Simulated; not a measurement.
Input

```yaml
crystal:
  lattice:
    - [2.893453616, 0.0, 0.0]
    - [-1.446726808, 2.5058043361, 0.0]
    - [0.0, 0.0, 4.859105178]
  atoms:
    - { symbol: Pd, position: [0.3333333333, 0.6666666667, 0.25], spin: 0.349 }
    - { symbol: Pd, position: [0.6666666667, 0.3333333333, 0.75], spin: 0.349 }
hamiltonian:
  xc: revpbe
  pseudopotentials:
    kind: paw
    paw:
      Pd: "pseudopotentials/Pd.paw"
basis:
  ecutwfc: 420
  fft_grid_basis: typed
kpoints:
  mp_grid: { grid: [15, 15, 8], shift: [0, 0, 0] }
magnetization:
  spin_polarized: true
scf:
  occupations: { method: fermi_dirac, width: 0.05 }
  lower_state_search: "off"
output:
  stress: true
  write_density: true
  write_potential: true
  elf: true
  volumetric_format: npy
```

and its output:

```
Engine: dft, aarch64-unknown-linux-gnu
Pseudopotentials: kind: paw
Pseudopotential: Pd, paw, valence charge 18, recommended cutoff 420 eV (normal) 
Functional definition: revPBE
  parameter kappa = 1.245
  parameter beta = 0.06672455060314922
  exchange = pbe_x(kappa = kappa, mu = beta*pi^2/3)
  correlation = pbe_c(beta = beta)
Crystal: 2 atoms, lattice volume = 35.231 Å³
Basis set: ecut = 420 eV, 701 PW (Γ)
Bands: 23, of which v1, the nominal top of the filled ones, is band 18 counted from 1 (17 counted from 0)
Symmetry: 24 space group operations
Space group: P63/mmc (ITA 194), of the structure as read, at distance tolerance 3.3e-5 Å
Magnetic group: BNS 194.263 (UNI 1493), of the structure as read, at distance tolerance 3.3e-5 Å
k-points: 135 of 1800
Non-local potential: Pd, projectors of the file, l = 0: 2, l = 1: 2, l = 2: 2, l = 3: 1
PAW form: soft (Blöchl's): semilocal exchange-correlation on the pseudo side does not see the compensation charge
PAW frozen core: Pd, regenerated for the run's functional, and the local potential with it (the file was generated under x = pbe(κ = 0.804, μ = 0.2195149727645171), c = pbe(β = 0.06672455060314922))
PAW one-centre angular grid: Pd, 590 points (default); XC on 64 Gauss nodes
Initial density: superposition of atomic densities (chi_scale 0.1, normalization cell)
Starting moments: Σ|m| = 0.698 μB on 2 of 2 sites
Initial wavefunctions: pseudopotential atomic-orbital guess
Functional: x = revpbe(κ = 1.245, μ = 0.2195149727645171), c = pbe(β = 0.06672455060314922)
SCF iter   1: F=—  HF=-13958.224737 eV  |F-HF|=—  |Δ(HF+E_count)|=         —  Δρ=7.03e-2 (↑7.03e-2 ↓6.82e-2)  dr2=7.43e0  dr2_m=4.76e-3  M=0.641 μB ∫|m|=0.652 μB  β_m=0.30  ethr=3.10e-3  ⟨swp⟩=5.5  Hψ=26243  notcnv=0
spin=Collinear: Kerker preconditioning applied to the charge; magnetization (m = ρ↑ − ρ↓) channel mixes plain (no charge-response kernel on spin).
SCF iter   2: F=—  HF=-13956.984123 eV  |F-HF|=—  |Δ(HF+E_count)|=    1.24e0  Δρ=3.89e-2 (↑3.72e-2 ↓3.89e-2)  dr2=2.29e0  dr2_m=2.06e-3  M=0.662 μB ∫|m|=0.683 μB  β_m=1.00  ethr=3.10e-3  ⟨swp⟩=2.4  Hψ=12611  notcnv=0  defer=77
SCF iter   3: F=—  HF=-13956.478569 eV  |F-HF|=—  |Δ(HF+E_count)|=   5.06e-1  Δρ=1.38e-2 (↑1.38e-2 ↓1.36e-2)  dr2=1.18e-1  dr2_m=1.32e-3  M=0.699 μB ∫|m|=0.738 μB  β_m=1.00  ethr=3.10e-3  ⟨swp⟩=2.1  Hψ=10169  notcnv=0  defer=77
SCF iter   4: F=—  HF=-13956.489248 eV  |F-HF|=—  |Δ(HF+E_count)|=   1.07e-2  Δρ=2.57e-3 (↑2.42e-3 ↓2.57e-3)  dr2=3.20e-3  dr2_m=3.50e-4  M=0.724 μB ∫|m|=0.771 μB  β_m=1.00  ethr=3.29e-4  ⟨swp⟩=2.0  Hψ=13900  notcnv=0  defer=113
SCF iter   5: F=—  HF=-13956.490761 eV  |F-HF|=—  |Δ(HF+E_count)|=   1.51e-3  Δρ=2.04e-3 (↑2.04e-3 ↓1.85e-3)  dr2=1.75e-3  dr2_m=1.18e-4  M=0.738 μB ∫|m|=0.790 μB  β_m=1.00  ethr=8.89e-6  ⟨swp⟩=2.0  Hψ=8898  notcnv=0  defer=113
SCF iter   6: F=—  HF=-13956.492587 eV  |F-HF|=—  |Δ(HF+E_count)|=   1.83e-3  Δρ=5.86e-4 (↑4.40e-4 ↓5.86e-4)  dr2=8.93e-5  dr2_m=5.12e-5  M=0.748 μB ∫|m|=0.802 μB  β_m=0.30  ethr=4.85e-6  ⟨swp⟩=2.0  Hψ=10607  notcnv=0  defer=113
Mixer restart at iter 6: flushing history
spin-set hold released at iteration 6 (site moments contracting): the magnetisation degrees of freedom join the quasi-Newton model from the next iteration; the mixer history was flushed
SCF iter   7: F=—  HF=-13956.492890 eV  |F-HF|=—  |Δ(HF+E_count)|=   3.03e-4  Δρ=5.97e-4 (↑4.27e-4 ↓5.97e-4)  dr2=6.68e-5  dr2_m=6.43e-5  M=0.752 μB ∫|m|=0.807 μB  β_m=0.65  ethr=2.48e-7  ⟨swp⟩=1.0  Hψ=6100  notcnv=0  defer=113
SCF iter   8: F=—  HF=-13956.493281 eV  |F-HF|=—  |Δ(HF+E_count)|=   3.91e-4  Δρ=3.89e-4 (↑3.89e-4 ↓3.09e-4)  dr2=7.58e-6  dr2_m=3.79e-5  M=0.766 μB ∫|m|=0.825 μB  β_m=0.82  ethr=1.85e-7  ⟨swp⟩=2.0  Hψ=9782  notcnv=0  defer=113
SCF iter   9: F=—  HF=-13956.493304 eV  |F-HF|=—  |Δ(HF+E_count)|=   2.24e-5  Δρ=1.71e-4 (↑6.30e-5 ↓1.71e-4)  dr2=5.87e-6  dr2_m=3.92e-6  M=0.771 μB ∫|m|=0.832 μB  β_m=0.83  ethr=2.11e-8  ⟨swp⟩=2.1  Hψ=10641  notcnv=0  defer=113
iter 10 did not close the SCF: its close was put off for a magnetic moment that had not settled (scf_convergence_deferred on its scf_iter line)
SCF iter  10: F=-13956.493304 eV  HF=-13956.493304 eV  |F-HF|=3.33e-8  |Δ(HF+E_count)|=   8.12e-7  Δρ=1.33e-5 (↑5.94e-6 ↓1.33e-5)  dr2=3.80e-8  dr2_m=2.09e-8  M=0.773 μB ∫|m|=0.835 μB  β_m=0.91  ethr=2.78e-10  ⟨swp⟩=7.2  Hψ=38770  notcnv=0
iter 11 did not close the SCF: its close was put off for a magnetic moment that had not settled (scf_convergence_deferred on its scf_iter line)
SCF iter  11: F=-13956.493304 eV  HF=-13956.493304 eV  |F-HF|=9.57e-10  |Δ(HF+E_count)|=   5.19e-8  Δρ=4.04e-6 (↑1.88e-6 ↓4.04e-6)  dr2=7.50e-9  dr2_m=1.10e-9  M=0.773 μB ∫|m|=0.835 μB  β_m=0.96  ethr=1.06e-10  ⟨swp⟩=4.3  Hψ=30526  notcnv=0
SCF iter  12: F=-13956.493304 eV  HF=-13956.493304 eV  |F-HF|=2.55e-11  |Δ(HF+E_count)|=   4.18e-9  Δρ=3.62e-7 (↑3.62e-7 ↓2.70e-7)  dr2=7.89e-11  dr2_m=3.74e-12  M=0.773 μB ∫|m|=0.835 μB  ethr=2.08e-11  ⟨swp⟩=4.0  Hψ=29830  notcnv=0
the search or the solves at the SCF's close seem to have found levels that the self-consistency loop had missed (the run counts 1). By its estimate they hold under 1e-12 electrons; where the run keeps them, the occupations were computed again with them
SCF 1 converged in 12 iterations: F = -13956.493304 eV  dr2 = 7.89e-11
SCF converged after 12 iterations
Magnetization: 0.7729 μB (18.3864 up, 17.6136 down)
Absolute magnetization: 0.8351 μB (∫|ρ↑−ρ↓|, with the PAW one-centre terms)
Spin contamination: 0.0030 ħ² per cell (⟨S²⟩ above its minimum at these occupations)
Per-site moments (μB) at R_I (Å): [(0.40061328201037805, 1.193549616593345), (0.40061328201037805, 1.193549616593345)]
Free energy (F): -13956.493304 eV
Harris-Foulkes:  -13956.493304 eV  (|F-HF|=2.55e-11)
Internal energy: -13956.459410 eV  (E = F + TS)
E sigma→0 (E₀):  -13956.476357 eV
Entropy (-TS):   -0.033895 eV (-16.947 meV/atom)
Fermi energy:    15.633611 eV
--- Per-component energies (eV) ---
  E_band       = -403.900546
  E_kinetic    = 1022.117613
  E_local      = -3993.526888  (includes V_loc(G=0)·N_el)
  E_nonlocal   = 434.462970
  E_hartree    = 1605.308173
  E_xc         = -334.726763
  E_vxc        = -419.040504  (∫ρ·V_xc dr)
  E_paw        = -7511.739304  (= ΣΔE_a)
  E_vpaw       = -658.529966  (= ΣTr[D̂ρ^β])
  E_aug_tail   = 0.000391  (compensation charges beyond the density's cutoff)
  E_ewald      = -5178.199278
  E_core_change = -0.156323  (= ΣΔE_core)
  E_smearing   = -0.033895  (= −TS)
  E_closure    = 0.000000  (closes the sum)
  Σ components = -13956.493304   (vs F -13956.493304, Δ=0.00e0)
--- Stress (GPa, compression-positive) ---
      -12.096385       0.000000      -0.000000
        0.000000     -12.096385      -0.000000
       -0.000000      -0.000000     -12.633180
  P = ⅓ Tr σ = -12.2753 GPa (-122.753 kbar)
--- Band table (eV; the first three rows and the last of 270) ---
  k-point 0 ↑: bands = ["-68.1759", "-68.1556", "-33.9492", "-33.8353", "-33.8353", "-33.8090", "-33.8090", "-33.7563", "9.7432", "11.4110", "13.1837", "13.3920", "13.3920", "13.6397", "13.6397", "14.2324", "14.2324", "15.2641", "15.2641", "16.8044", "21.1931", "32.3661", "33.5472"]
  k-point 1 ↑: bands = ["-68.1752", "-68.1564", "-33.9420", "-33.8343", "-33.8343", "-33.8100", "-33.8100", "-33.7637", "9.8594", "11.4263", "13.1592", "13.3703", "13.3703", "13.6102", "13.6102", "14.3049", "14.3049", "15.2483", "15.2483", "16.1875", "22.0069", "32.1124", "33.5405"]
  k-point 2 ↑: bands = ["-68.1730", "-68.1586", "-33.9212", "-33.8315", "-33.8315", "-33.8128", "-33.8128", "-33.7848", "10.1927", "11.4519", "13.1065", "13.3357", "13.3357", "13.5346", "13.5346", "14.4838", "14.4838", "15.0312", "15.1927", "15.1927", "23.7632", "31.4610", "33.1329"]
  k-point 134 ↓: bands = ["-67.8235", "-67.8235", "-33.6325", "-33.6325", "-33.6078", "-33.6078", "-33.4913", "-33.4913", "12.6437", "12.6437", "12.9917", "12.9917", "13.6183", "13.6183", "14.3668", "14.3668", "15.6182", "15.6182", "21.9690", "21.9690", "23.4794", "23.4794", "23.7874"]
```

Cost: the revPBE equation of state behind this (2 atoms in its input) took 8.3 s of wall time on 2 threads (processor not recorded). The program was a development build.
